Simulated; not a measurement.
Theory: DFT PBE, scalar-relativistic, plane waves, PAW. Settings: cutoff 420 eV, Γ-centred meshes spaced at most about 0.3 Å⁻¹, and about 0.25 Å⁻¹ or finer for metals (2π included), Gaussian smearing. No spin polarisation in the final relaxations.

Each of these unrelaxed guesses is relaxed in cell and atoms within its symmetry. A guess keeps its type if space group and coordination stay and the shape of the cell changes little (axis ratios within about 15 %, angles within 6°); the volume may change.

1. AlB2P3

Space group P4mm (No. 99). a = 3.200 Å, b = 3.200 Å, c = 9.235 Å, α = 90.00°, β = 90.00°, γ = 90.00°
```json
{"atom": "Al", "site": "1b", "symmetry": "4mm", "x": "0.5000", "y": "0.5000", "z": "0.1713"}
{"atom": "B", "site": "1a", "symmetry": "4mm", "x": "0.0000", "y": "0.0000", "z": "0.9999"}
{"atom": "B", "site": "1b", "symmetry": "4mm", "x": "0.5000", "y": "0.5000", "z": "0.5016"}
{"atom": "P", "site": "1a", "symmetry": "4mm", "x": "0.0000", "y": "0.0000", "z": "0.6747"}
{"atom": "P", "site": "1a", "symmetry": "4mm", "x": "0.0000", "y": "0.0000", "z": "0.3275"}
{"atom": "P", "site": "1b", "symmetry": "4mm", "x": "0.5000", "y": "0.5000", "z": "0.8250"}
```

2. ZrB4C

Space group Amm2 (No. 38). a = 3.040 Å, b = 6.430 Å, c = 5.808 Å, α = 90.00°, β = 90.00°, γ = 90.00°
```json
{"atom": "Zr", "site": "2b", "symmetry": "mm2", "x": "0.5000", "y": "0.0000", "z": "0.5004"}
{"atom": "B", "site": "2a", "symmetry": "mm2", "x": "0.0000", "y": "0.0000", "z": "0.0387"}
{"atom": "B", "site": "4d", "symmetry": "m..", "x": "0.0000", "y": "0.2565", "z": "0.4802"}
{"atom": "B", "site": "2b", "symmetry": "mm2", "x": "0.5000", "y": "0.0000", "z": "0.0708"}
{"atom": "C", "site": "2a", "symmetry": "mm2", "x": "0.0000", "y": "0.0000", "z": "0.6857"}
```

3. Al3In2As5

Space group I-4m2 (No. 119). a = 3.946 Å, b = 3.946 Å, c = 27.902 Å, α = 90.00°, β = 90.00°, γ = 90.00°
```json
{"atom": "Al", "site": "4e", "symmetry": "2mm.", "x": "0.5000", "y": "0.5000", "z": "0.3000"}
{"atom": "Al", "site": "2a", "symmetry": "-4m2", "x": "0.0000", "y": "0.0000", "z": "0.0000"}
{"atom": "In", "site": "4e", "symmetry": "2mm.", "x": "0.0000", "y": "0.0000", "z": "0.4000"}
{"atom": "As", "site": "4f", "symmetry": "2mm.", "x": "0.5000", "y": "0.0000", "z": "0.3500"}
{"atom": "As", "site": "4f", "symmetry": "2mm.", "x": "0.0000", "y": "0.5000", "z": "0.4500"}
{"atom": "As", "site": "2c", "symmetry": "-4m2", "x": "0.0000", "y": "0.5000", "z": "0.2500"}
```

4. HfNbF3

Space group Amm2 (No. 38). a = 4.049 Å, b = 5.769 Å, c = 5.776 Å, α = 90.00°, β = 90.00°, γ = 90.00°
```csv
atom,site,symmetry,x,y,z
Hf,2b,mm2,0.5000,0.5000,0.9690
Nb,2a,mm2,0.0000,0.0000,0.0000
F,4e,m..,0.5000,0.2600,0.2220
F,2a,mm2,0.0000,0.5000,0.9800
```

Q: Which guesses survive the relaxation?

A: Guess 3 keeps its type.

```json
{"guess": "1", "kept": "no", "start group": "P4mm", "end group": "P4mm", "V start (Å³/atom)": "15.8", "V end": "14.8", "b/a and c/a, end over start": "1.00, 1.37", "nearest neighbours start": "Al 9, B 10, P 9", "nearest neighbours end": "Al 6, B 5/8, P 1/5"}
{"guess": "2", "kept": "no", "start group": "Amm2", "end group": "Amm2", "V start (Å³/atom)": "9.5", "V end": "8.8", "b/a and c/a, end over start": "0.73, 1.26", "nearest neighbours start": "B 1/2/4, C 5, Zr 2", "nearest neighbours end": "B 1/6, C 3, Zr 8"}
{"guess": "3", "kept": "yes", "start group": "I-4m2", "end group": "I-4m2", "V start (Å³/atom)": "21.7", "V end": "25.7", "b/a and c/a, end over start": "1.00, 1.00", "nearest neighbours start": "Al 4, As 4, In 4", "nearest neighbours end": "Al 4, As 4, In 4"}
{"guess": "4", "kept": "no", "start group": "Amm2", "end group": "Amm2", "V start (Å³/atom)": "13.5", "V end": "14.9", "b/a and c/a, end over start": "1.79, 1.59", "nearest neighbours start": "F 2, Hf 6, Nb 12", "nearest neighbours end": "F 2/3, Hf 4, Nb 4"}
```

Neighbours count within 15 % of an atom's shortest distance; end groups are read at 0.02 Å (0.05 Å in metals).

Weakly bound directions are ill-defined at this level, which has no dispersion term (AlB2P3 P4mm). Spin–orbit coupling, which can matter for Hf, is left out. A magnetic state wasn't ruled out in cells without spin, among them HfNbF3 Amm2. Cells relaxed within their symmetry can be saddle points.

In counts of neighbours, a slash parts the counts of unlike sites.

Timing: 4 of the runs behind this (PBE cell relaxation; inputs of 5 to 10 atoms) took 2.6 to 10 min of wall time each, on 1 to 4 threads of Intel Xeon at 2.5 GHz (Skylake/Cascade Lake). Launch command of the longest: `dft run input.yaml --threads 1 --pin off --max-ram 2560MiB --backend cpu --events-out ev --progress --plain --runs-dir out`. The hosts were shared, so the times are rough. The program was a development build.
